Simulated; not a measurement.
## Calculated with an electronic-structure code: NaTaSe2, settings compared

Launch command:

```bash
dft run input.yaml --threads 1 --pin off --max-ram 2560MiB --backend cpu --events-out ev --progress --plain --runs-dir out
```

input.yaml:

```yaml
crystal:
  lattice:
    - [1.779575, 3.082313, 0.0]
    - [-1.779575, 3.082313, 0.0]
    - [0.0, 0.0, 15.353198]
  atoms:
    - { symbol: Se, position: [0.3333, 0.3334, 0.142] }
    - { symbol: Se, position: [0.6666, 0.6667, 0.642] }
    - { symbol: Se, position: [0.3333, 0.3334, 0.358] }
    - { symbol: Se, position: [0.6667, 0.6667, 0.858] }
    - { symbol: Ta, position: [0.0, 0.0, 0.25] }
    - { symbol: Ta, position: [0.0, 0.0, 0.75] }
    - { symbol: Na, position: [0.0, 0.0, 0.0] }
    - { symbol: Na, position: [0.0, 0.0, 0.5] }
  symmetry: { tolerance: 0.0003 }
kpoints:
  mp_grid: { grid: [6, 6, 2], shift: [0, 0, 0] }
magnetization:
  spin_polarized: false
scf:
  occupations: { method: fermi_dirac }
hamiltonian:
  pseudopotentials: { kind: paw }
  xc: r2scan
basis:
  ecutwfc: 500
output:
  forces: true
  stress: true
  eigenvalues: true
```

Origin of the cell: a known structure type with other elements, at an estimated volume, so it need not be a known compound.

The smearing width isn't typed, so it takes its default of 0.1 eV.

Output of this run (shortened):

```
SCF iter   1: F=—  HF=-44786.944794 eV  Δρ=6.64e-3  dr2=5.34e-2  dr2_τ=4.80e-2
SCF iter   2: F=—  HF=-44787.067261 eV  Δρ=3.44e-3  dr2=1.13e-2  dr2_τ=1.83e-3  defer=11
SCF iter   3: F=—  HF=-44787.073659 eV  Δρ=1.28e-3  dr2=1.78e-3  dr2_τ=1.49e-4  defer=11
SCF iter   4: F=—  HF=-44787.075014 eV  Δρ=2.14e-4  dr2=8.34e-5  dr2_τ=7.09e-6  defer=11
SCF iter   5: F=—  HF=-44787.075077 eV  Δρ=8.50e-5  dr2=1.11e-5  dr2_τ=6.37e-7  defer=11
SCF iter   6: F=—  HF=-44787.075086 eV  Δρ=2.33e-5  dr2=2.38e-6  dr2_τ=1.78e-7  defer=11
SCF iter   7: F=-44787.075086 eV  HF=-44787.075086 eV  Δρ=8.87e-6  dr2=8.86e-8  dr2_τ=5.59e-9
SCF 1 converged in 7 iterations: F = -44787.075086 eV  dr2 = 8.86e-8
SCF converged after 7 iterations
Free energy (F): -44787.075086 eV
Harris-Foulkes:  -44787.075086 eV  (|F-HF|=5.96e-8)
Internal energy: -44787.069340 eV  (E = F + TS)
E sigma→0 (E₀):  -44787.072213 eV
Entropy (-TS):   -0.005746 eV (-0.718 meV/atom)
Fermi energy:    11.209160 eV
--- Per-component energies (eV) ---
  E_band       = -2263.387308
  E_kinetic    = 1454.696789
  E_local      = -13970.398502  (includes V_loc(G=0)·N_el)
  E_nonlocal   = -2122.293932
  E_hartree    = 6410.674688
  E_xc         = -878.793577
  E_vxc        = -981.029278  (∫ρ·V_xc dr)
  E_paw        = -25080.846900  (= ΣΔE_a)
  E_vpaw       = 481.835353  (= ΣTr[D̂ρ^β])
  E_aug_tail   = -0.000661  (compensation charges beyond the density's cutoff)
  E_vtau       = 52.433171  (kinetic-family band-sum trace: ∫τ·v_τ [+ j·A + Jᵃ·Aᵃ] dr)
  E_ewald      = -10591.483069
  E_core_change = -8.624176  (= ΣΔE_core)
  E_smearing   = -0.005746  (= −TS)
  Σ components = -44787.075086   (vs F -44787.075086, Δ=0.00e0)
--- Forces (eV/Å), atoms counted from 1 ---
  atom   1  Se     0.000000    -0.000000     0.127013
[… 2 lines left out …]
  atom   4  Se    -0.000000     0.000000    -0.127013
  atom   5  Ta     0.000000     0.000000    -0.000000
  atom   6  Ta     0.000000     0.000000     0.000000
  atom   7  Na     0.000000    -0.000000    -0.000000
  atom   8  Na     0.000000    -0.000000    -0.000000
  max |Σ_I F_I| component: 3.47e-17 eV/Å
--- Stress (GPa, compression-positive) ---
       -2.202025      -0.000000       0.000000
       -0.000000      -2.202025      -0.000000
        0.000000      -0.000000      -4.290447
  P = ⅓ Tr σ = -2.8982 GPa (-28.982 kbar)
```

The same input was run again with these changes:

1. `hamiltonian.xc` r2scan → pbesol; `scf.n_extra_bands` default → 2
2. `basis.ecutrho_ratio` default → 4
3. `scf.occupations.method` fermi_dirac → cold; `scf.occupations.width` default → 0.15
4. `kpoints.mp_grid.shift` [0, 0, 0] → [0.5, 0.5, 0.5]

```json
{"run": "base", "end": "converged", "SCF iterations": "7", "P (GPa)": "-2.90", "max force component (eV/Å)": "0.127", "moment (μB)": "–", "ΔE(σ→0) (meV/atom)": "0"}
{"run": "1", "end": "converged", "SCF iterations": "7", "P (GPa)": "-4.71", "max force component (eV/Å)": "0.359", "moment (μB)": "–", "ΔE(σ→0) (meV/atom)": "–"}
{"run": "2", "end": "converged", "SCF iterations": "7", "P (GPa)": "-2.90", "max force component (eV/Å)": "0.127", "moment (μB)": "–", "ΔE(σ→0) (meV/atom)": "0.00"}
{"run": "3", "end": "converged", "SCF iterations": "10", "P (GPa)": "-2.90", "max force component (eV/Å)": "0.127", "moment (μB)": "–", "ΔE(σ→0) (meV/atom)": "-0.21"}
{"run": "4", "end": "converged", "SCF iterations": "7", "P (GPa)": "-2.91", "max force component (eV/Å)": "0.135", "moment (μB)": "–", "ΔE(σ→0) (meV/atom)": "-1.36"}
```

Energies are compared only where functional, datasets, charge and starting cell are the same.

Caveats of the base run: no spin-orbit coupling, though heavy elements are present.

Run 1: no moments, though an odd count or open d shells may carry them; the k mesh is coarse if the cell is a metal.
Run 4: the k mesh keeps only part of the crystal's symmetry.

Time of the base run: 15 s on 1 thread of Arm Neoverse V2, on a shared host, peak memory 0.85 GiB, from the program's own first density.
